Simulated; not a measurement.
**LuClO (element-swapped structure): how the settings move a single-point run**

Question: which choices in the input matter for LuClO (element-swapped structure)?

Program: an electronic-structure code. Level of theory: reference: DFT r2SCAN, plane waves, PAW, scalar-relativistic, no spin polarisation. These are calculated values, not measurements.

### 1 The starting structure

It takes space group P4/nmm (No. 129, tetragonal). Conventional cell: a = 3.621 Å, b = 3.621 Å, c = 8.036 Å, α = 90.00°, β = 90.00°, γ = 90.00°. Around Lu (site symmetry 4mm) lie 4 O at 2.10 Å and 4 Cl at 3.00 Å. Around Cl (site symmetry 4mm) lie 4 Lu at 3.00 Å. O (site symmetry -4m2) has 4 Lu at 2.10 Å as nearest neighbours.

Coordinates:

```cif
data_structure
_symmetry_space_group_name_H-M 'P 1'
_symmetry_Int_Tables_number 1
_cell_length_a 3.6213
_cell_length_b 3.6213
_cell_length_c 8.0360
_cell_angle_alpha 90.000
_cell_angle_beta 90.000
_cell_angle_gamma 90.000
_cell_volume 105.38
loop_
_atom_site_label
_atom_site_type_symbol
_atom_site_fract_x
_atom_site_fract_y
_atom_site_fract_z
_atom_site_occupancy
Lu1 Lu 0.75000 0.75000 0.36724 1
Lu2 Lu 0.25000 0.25000 0.63276 1
Cl1 Cl 0.25000 0.25000 0.17180 1
Cl2 Cl 0.75000 0.75000 0.82820 1
O1 O 0.75000 0.25000 0.50000 1
O2 O 0.25000 0.75000 0.50000 1
```

### 2 Reference

input.yaml

```yaml
crystal:
  lattice:
    - [3.621304, 0.0, 0.0]
    - [0.0, 3.621304, 0.0]
    - [0.0, 0.0, 8.036012]
  atoms:
    - { symbol: Lu, position: [0.75, 0.75, 0.36724] }
    - { symbol: Lu, position: [0.25, 0.25, 0.63276] }
    - { symbol: Cl, position: [0.25, 0.25, 0.1718] }
    - { symbol: Cl, position: [0.75, 0.75, 0.8282] }
    - { symbol: O, position: [0.75, 0.25, 0.5] }
    - { symbol: O, position: [0.25, 0.75, 0.5] }
  symmetry: { tolerance: 0.0003 }
kpoints:
  mp_grid: { grid: [5, 5, 3], shift: [0, 0, 0] }
magnetization:
  spin_polarized: false
scf:
  occupations: { method: methfessel_paxton, width: 0.169 }
hamiltonian:
  pseudopotentials: { kind: paw }
  xc: r2scan
basis:
  ecutwfc: 500
output:
  forces: true
  stress: true
  eigenvalues: true
```

On the command line:

```
$ dft run input.yaml --threads 1 --pin off --max-ram 2560MiB --backend cpu --events-out ev --progress --plain --runs-dir out
```

Output, shortened:

```text
Warning: RAYON_NUM_THREADS=1 ignored (pool sized by the plan → 1); use --threads N
[...]
Pseudopotentials: kind: paw
Pseudopotential: Lu, paw, valence charge 25, recommended cutoff 500 eV (meta_gga), Lu.paw
Pseudopotential: Cl, paw, valence charge 7, recommended cutoff 500 eV (meta_gga), Cl.paw
Pseudopotential: O, paw, valence charge 6, recommended cutoff 500 eV (meta_gga), O.paw
Functional definition: r2SCAN
[...]
Crystal: 6 atoms, lattice volume = 105.383 Å³
Basis set: ecut = 500 eV, 2685 PW (Γ), exchange–correlation on 108×108×240 points (64 copies of the dense FFT grid, shifted against one another)
Bands: 46, of which v1, the nominal top of the filled ones, is band 38 counted from 1 (37 counted from 0)
Symmetry: 16 space group operations
Space group: P4/nmm (ITA 129), of the structure as read, at distance tolerance 1.4e-3 Å
k-points: 12 of 75
[...]
SCF iter   1: F=—  HF=-32805.951190 eV  |F-HF|=—  |Δ(HF+E_count)|=         —  Δρ=9.39e-3  dr2=5.67e-2  dr2_τ=2.51e-1  ethr=1.77e-3  ⟨swp⟩=5.6  Hψ=2237  notcnv=0
[...]
SCF iter   9: F=-32806.049339 eV  HF=-32806.049339 eV  |F-HF|=4.21e-9  |Δ(HF+E_count)|=   6.85e-9  S|Δr|=    0.00e0  Δρ=2.47e-6  dr2=4.98e-9  dr2_τ=6.51e-10  ethr=1.32e-10  ⟨swp⟩=8.8  Hψ=2601  notcnv=0
[...]
SCF converged after 9 iterations
Stability not checked: this state was not tested for a lower state beside it, because cold or Methfessel-Paxton smearing, or corrected tetrahedra, fill the levels in a way that the test cannot read (fill_not_monotonic; see scf.lower_state_search)
Free energy (F): -32806.049339 eV
[...]
E sigma→0 (E₀):  -32806.049339 eV
Fermi energy:    10.799319 eV
Step filling:    the computed levels leave a gap of 5.6352 eV = 33.3 smearing widths at the electron count; against every level under it full and every level over it empty, smearing changes F+E_penalty+E_count by +3.68e-121 meV and its σ→0 estimate by -5.10e-119 meV
[...]
--- Forces (eV/Å), atoms counted from 1 ---
  atom   1  Lu    -0.00000000     0.00000000    -2.42654389
  atom   2  Lu     0.00000000     0.00000000     2.42654389
  atom   3  Cl    -0.00000000     0.00000000     0.28132897
  atom   4  Cl     0.00000000     0.00000000    -0.28132897
  atom   5  O     -0.00000000     0.00000000    -0.00000000
  atom   6  O      0.00000000     0.00000000     0.00000000
[...]
--- Stress (GPa, compression-positive) ---
        9.722011       0.000000      -0.000000
        0.000000       9.722011       0.000000
       -0.000000       0.000000       5.711868
  P = ⅓ Tr σ = 8.3853 GPa (83.853 kbar)
--- Band table (eV; the first three rows and the last of 12) ---
[...]
```

Wall time 9.6 s (1 thread of Arm Neoverse V2, shared host); peak memory 0.57 GiB.

### 3 Changing settings: eigensolver.kind davidson, dispersion d3bjatm

input.yaml: that of step 2 with these lines changed.

```diff
@@ -19,2 +19,3 @@
   occupations: { method: methfessel_paxton, width: 0.169 }
+  eigensolver: { kind: davidson }
 hamiltonian:
@@ -22,2 +23,3 @@
   xc: r2scan
+  dispersion: d3bjatm
 basis:
```

On the command line:

```
$ dft run input.yaml --threads 1 --pin off --max-ram 2560MiB --backend cpu --events-out ev --progress --plain --runs-dir out
```

Output, shortened:

```text
Warning: RAYON_NUM_THREADS=1 ignored (pool sized by the plan → 1); use --threads N
[...]
[... 5 set-up lines as earlier in the session ...]
[...]
Crystal: 6 atoms, lattice volume = 105.383 Å³
Basis set: ecut = 500 eV, 2685 PW (Γ), exchange–correlation on 108×108×240 points (64 copies of the dense FFT grid, shifted against one another)
Bands: 46, of which v1, the nominal top of the filled ones, is band 38 counted from 1 (37 counted from 0)
[... 2 set-up lines as earlier in the session ...]
k-points: 12 of 75
[...]
Free energy (F): -32806.657637 eV
[...]
E sigma→0 (E₀):  -32806.657637 eV
Fermi energy:    10.799369 eV
Step filling:    the computed levels leave a gap of 5.6351 eV = 33.3 smearing widths at the electron count; against every level under it full and every level over it empty, smearing changes F+E_penalty+E_count by +3.70e-121 meV and its σ→0 estimate by -5.12e-119 meV
[...]
--- Forces (eV/Å), atoms counted from 1 ---
  atom   1  Lu    -0.00000000     0.00000000    -2.42743103
  atom   2  Lu     0.00000000     0.00000000     2.42743103
  atom   3  Cl    -0.00000000     0.00000000     0.28540916
  atom   4  Cl     0.00000000     0.00000000    -0.28540916
  atom   5  O     -0.00000000     0.00000000     0.00000000
  atom   6  O      0.00000000     0.00000000     0.00000000
[...]
--- Stress (GPa, compression-positive) ---
        8.885140       0.000000      -0.000000
        0.000000       8.885140       0.000000
       -0.000000       0.000000       4.928072
  P = ⅓ Tr σ = 7.5661 GPa (75.661 kbar)
--- Band table (eV; the first three rows and the last of 12) ---
[...]
```

Wall time 14 s (1 thread of Arm Neoverse V2, shared host); peak memory 0.57 GiB.

The energy moves by -101.4 meV/atom, nearly all of it the dispersion term itself (-101.4 meV/atom); that offset belongs to the model and is no gain or loss of stability; the pressure goes from 8.4 to 7.6 GPa.

### 4 Variant: mp_grid.grid [2, 2, 2], xc pbe

input.yaml: that of step 2 with these lines changed.

```diff
@@ -14,3 +14,3 @@
 kpoints:
-  mp_grid: { grid: [5, 5, 3], shift: [0, 0, 0] }
+  mp_grid: { grid: [2, 2, 2], shift: [0, 0, 0] }
 magnetization:
@@ -21,3 +21,3 @@
   pseudopotentials: { kind: paw }
-  xc: r2scan
+  xc: pbe
 basis:
```

On the command line:

```
$ dft run input.yaml --threads 1 --pin off --max-ram 2560MiB --backend cpu --events-out ev --progress --plain --runs-dir out
```

Output, shortened:

```text
Warning: RAYON_NUM_THREADS=1 ignored (pool sized by the plan → 1); use --threads N
[...]
[... 1 set-up line as earlier in the session ...]
Pseudopotential: Lu, paw, valence charge 25, recommended cutoff 420 eV (normal), Lu.paw
Pseudopotential: Cl, paw, valence charge 7, recommended cutoff 420 eV (normal), Cl.paw
Pseudopotential: O, paw, valence charge 6, recommended cutoff 420 eV (normal), O.paw
Functional definition: PBE
[...]
Crystal: 6 atoms, lattice volume = 105.383 Å³
Basis set: ecut = 500 eV, 2685 PW (Γ), exchange–correlation on 54×54×120 points (8 copies of the dense FFT grid, shifted against one another)
Bands: 46, of which v1, the nominal top of the filled ones, is band 38 counted from 1 (37 counted from 0)
[... 2 set-up lines as earlier in the session ...]
k-points: 6 of 8
[...]
Free energy (F): -32770.613627 eV
[...]
E sigma→0 (E₀):  -32770.613627 eV
Fermi energy:    10.911749 eV
Step filling:    the computed levels leave a gap of 5.0289 eV = 29.8 smearing widths at the electron count; against every level under it full and every level over it empty, smearing changes F+E_penalty+E_count by +1.22e-95 meV and its σ→0 estimate by -1.34e-93 meV
[...]
--- Forces (eV/Å), atoms counted from 1 ---
  atom   1  Lu     0.00000000    -0.00000000    -2.68440659
  atom   2  Lu     0.00000000    -0.00000000     2.68440659
  atom   3  Cl     0.00000000     0.00000000     0.28256010
  atom   4  Cl     0.00000000     0.00000000    -0.28256010
  atom   5  O      0.00000000    -0.00000000    -0.00000000
  atom   6  O      0.00000000    -0.00000000     0.00000000
[...]
--- Stress (GPa, compression-positive) ---
       15.046758      -0.000000       0.000000
       -0.000000      15.046758      -0.000000
        0.000000      -0.000000       7.162968
  P = ⅓ Tr σ = 12.4188 GPa (124.188 kbar)
--- Band table (eV; the first three rows and the last of 6) ---
[...]
```

It took 2.3 s on 1 thread of Arm Neoverse V2, shared host; peak memory 0.36 GiB.

A change of functional puts the total energy on another scale; the pressure goes from 8.4 to 12.4 GPa, the gap on the mesh goes from 5.64 to 5.03 eV and the largest force goes from 2.43 to 2.68 eV/Å. The k-point mesh changed too. Cost: 8 SCF cycles against 9, 2.3 s against 9.6 s.

### 5 Changing settings: symmetry.detect false, tolerance left out

input.yaml: that of step 2 with these lines changed.

```diff
@@ -12,3 +12,3 @@
     - { symbol: O, position: [0.25, 0.75, 0.5] }
-  symmetry: { tolerance: 0.0003 }
+  symmetry: { detect: false }
 kpoints:
@@ -28 +28,5 @@
   eigenvalues: true
+  write_density: true
+  write_potential: true
+  elf: true
+  volumetric_format: npy
```

On the command line:

```
$ dft run input.yaml --threads 1 --pin off --max-ram 2560MiB --backend cpu --events-out ev --progress --plain --runs-dir out
```

Output, shortened:

```text
Warning: RAYON_NUM_THREADS=1 ignored (pool sized by the plan → 1); use --threads N
[...]
[... 5 set-up lines as earlier in the session ...]
[...]
Crystal: 6 atoms, lattice volume = 105.383 Å³
Basis set: ecut = 500 eV, 2685 PW (Γ), exchange–correlation on 108×108×240 points (64 copies of the dense FFT grid, shifted against one another)
Bands: 46, of which v1, the nominal top of the filled ones, is band 38 counted from 1 (37 counted from 0)
Symmetry: 1 space group operations
k-points: 38 of 75 (time reversal used)
[...]
Free energy (F): -32806.049339 eV
[...]
E sigma→0 (E₀):  -32806.049339 eV
Fermi energy:    10.799319 eV
Step filling:    the computed levels leave a gap of 5.6352 eV = 33.3 smearing widths at the electron count; against every level under it full and every level over it empty, smearing changes F+E_penalty+E_count by +3.68e-121 meV and its σ→0 estimate by -5.10e-119 meV
[...]
--- Forces (eV/Å), atoms counted from 1 ---
  atom   1  Lu     0.00000000    -0.00000006    -2.42654359
  atom   2  Lu    -0.00000020     0.00000016     2.42654532
  atom   3  Cl     0.00000006     0.00000004     0.28132888
  atom   4  Cl     0.00000001     0.00000000    -0.28132889
  atom   5  O     -0.00000001    -0.00000001    -0.00000017
  atom   6  O      0.00000002     0.00000000    -0.00000019
[...]
--- Stress (GPa, compression-positive) ---
        9.722011      -0.000000      -0.000000
       -0.000000       9.722011      -0.000000
       -0.000000      -0.000000       5.711868
  P = ⅓ Tr σ = 8.3853 GPa (83.853 kbar)
--- Band table (eV; the first three rows and the last of 38) ---
[...]
```

It took 62 s on 1 thread of Arm Neoverse V2, shared host; peak memory 0.61 GiB.

Energy and cycle count are those of the reference, so the change (use of symmetry) left the result and the number of cycles as they were.

### 6 Changing settings: ecutwfc 250 eV

input.yaml: that of step 2 with these lines changed.

```diff
@@ -23,3 +23,3 @@
 basis:
-  ecutwfc: 500
+  ecutwfc: "250 eV"
 output:
```

On the command line:

```
$ dft run input.yaml --threads 1 --pin off --max-ram 2560MiB --backend cpu --events-out ev --progress --plain --runs-dir out
```

Output, shortened:

```text
Warning: basis.ecutwfc = 250 eV is below the records' recommended 500 eV, and the density's cutoff is lower with it unless basis.ecutrho_ratio is high enough to keep the records' density cutoff: compare with a run at a higher cutoff
Warning: RAYON_NUM_THREADS=1 ignored (pool sized by the plan → 1); use --threads N
[...]
[... 5 set-up lines as earlier in the session ...]
[...]
Crystal: 6 atoms, lattice volume = 105.383 Å³
Basis set: ecut = 250 eV, 953 PW (Γ), exchange–correlation on 80×80×180 points (64 copies of the dense FFT grid, shifted against one another)
Bands: 46, of which v1, the nominal top of the filled ones, is band 38 counted from 1 (37 counted from 0)
[... 1 set-up line as earlier in the session ...]
[...]
Free energy (F): -32800.681073 eV
[...]
E sigma→0 (E₀):  -32800.681073 eV
Fermi energy:    10.745466 eV
Step filling:    the computed levels leave a gap of 5.7083 eV = 33.8 smearing widths at the electron count; against every level under it full and every level over it empty, smearing changes F+E_penalty+E_count by +1.71e-124 meV and its σ→0 estimate by -2.43e-122 meV
[...]
--- Forces (eV/Å), atoms counted from 1 ---
  atom   1  Lu    -0.00000000     0.00000000    -2.75775073
  atom   2  Lu     0.00000000     0.00000000     2.75775073
  atom   3  Cl    -0.00000000     0.00000000     0.25873584
  atom   4  Cl     0.00000000     0.00000000    -0.25873584
  atom   5  O     -0.00000000     0.00000000    -0.00000000
  atom   6  O      0.00000000     0.00000000     0.00000000
[...]
--- Stress (GPa, compression-positive) ---
       12.228463       0.000000       0.000000
        0.000000      12.228463      -0.000000
        0.000000      -0.000000       6.860231
  P = ⅓ Tr σ = 10.4391 GPa (104.391 kbar)
--- Band table (eV; the first three rows and the last of 12) ---
[...]
```

Wall time 3.7 s (1 thread of Arm Neoverse V2, shared host); peak memory 0.38 GiB.

Changing the cutoff moves the energy by +894.7 meV/atom, and the pressure goes from 8.4 to 10.4 GPa, the gap on the mesh goes from 5.64 to 5.71 eV and the largest force goes from 2.43 to 2.76 eV/Å. The lower cutoff gives the higher energy: the smaller basis describes the state less well. The log warns that the cutoff is under what these potentials recommend, so the shift is basis error. Cost: 3.7 s against 9.6 s. The variant is not converged in its settings.

### 7 Side by side

| run | ending | energy change | pressure (GPa) | gap (eV) | force (eV/Å) | cycles | time |
| --- | --- | --- | --- | --- | --- | --- | --- |
| reference | converged | 0 | 8.4 | 5.64 | 2.43 | 9 | 9.6 s |
| 1: eigensolver.kind davidson, dispersion d3bjatm | converged | -101.4 meV/atom (offset of the dispersion model) | 7.6 | 5.64 | 2.43 | 8 | 14 s |
| 2: mp_grid.grid [2, 2, 2], xc pbe | converged | not comparable | 12.4 | 5.03 | 2.68 | 8 | 2.3 s |
| 3: symmetry.detect false, tolerance left out | converged | 0.0 meV/atom | 8.4 | 5.64 | 2.43 | 9 | 62 s |
| 4: ecutwfc 250 eV | converged | +894.7 meV/atom | 10.4 | 5.71 | 2.76 | 9 | 3.7 s |

Times don't compare one to one where runs were asked for different outputs or read a saved state (see the inputs); cycles may leave out searches for a lower state.

Residual by cycle in the longest SCF loop of each run; runs are numbered as in the table. The quantity is the density residual dr2, in eV.

| cycle | reference | run 1 | run 2 | run 3 | run 4 |
| --- | --- | --- | --- | --- | --- |
| 1 | 0.0567 | 0.0559 | 0.0142 | 0.0567 | 0.275 |
| 2 | 0.0262 | 0.0244 | 0.0031 | 0.0262 | 0.116 |
| 3 | 0.00768 | 0.00729 | 7.1e-4 | 0.00768 | 0.028 |
| 4 | 3.4e-4 | 4.3e-4 | 1.4e-4 | 3.4e-4 | 0.00248 |
| 5 | 6.9e-5 | 4.8e-5 | 4.0e-5 | 6.9e-5 | 1.2e-4 |
| 6 | 2.5e-5 | 8.0e-6 | 5.2e-6 | 2.5e-5 | 1.9e-5 |
| 7 | 1.9e-6 | 1.2e-6 | 5.1e-7 | 1.9e-6 | 1.2e-6 |
| 8 | 1.9e-7 | 5.2e-8 | 2.4e-8 | 1.9e-7 | 1.9e-7 |
| 9 | 5.0e-9 | - | - | 5.0e-9 | 1.7e-8 |

Of the converged runs whose energies compare with the reference's, «ecutwfc 250 eV» moves the energy most (+894.7 meV/atom). Run 4 ran under the cutoff that the potentials recommend, as the log warns, so basis error is mixed into its values. The gap of the reference lacks spin-orbit coupling, though the cell holds Lu.

The reference has limits of its own: the cell is far from equilibrium (8 GPa, forces up to 2.4 eV/Å), so its values aren't those of the relaxed material; the structure is made up and not relaxed.

The gaps are Kohn-Sham values of a semilocal functional, not quasiparticle or optical gaps. Such gaps usually fall short of the measured ones.
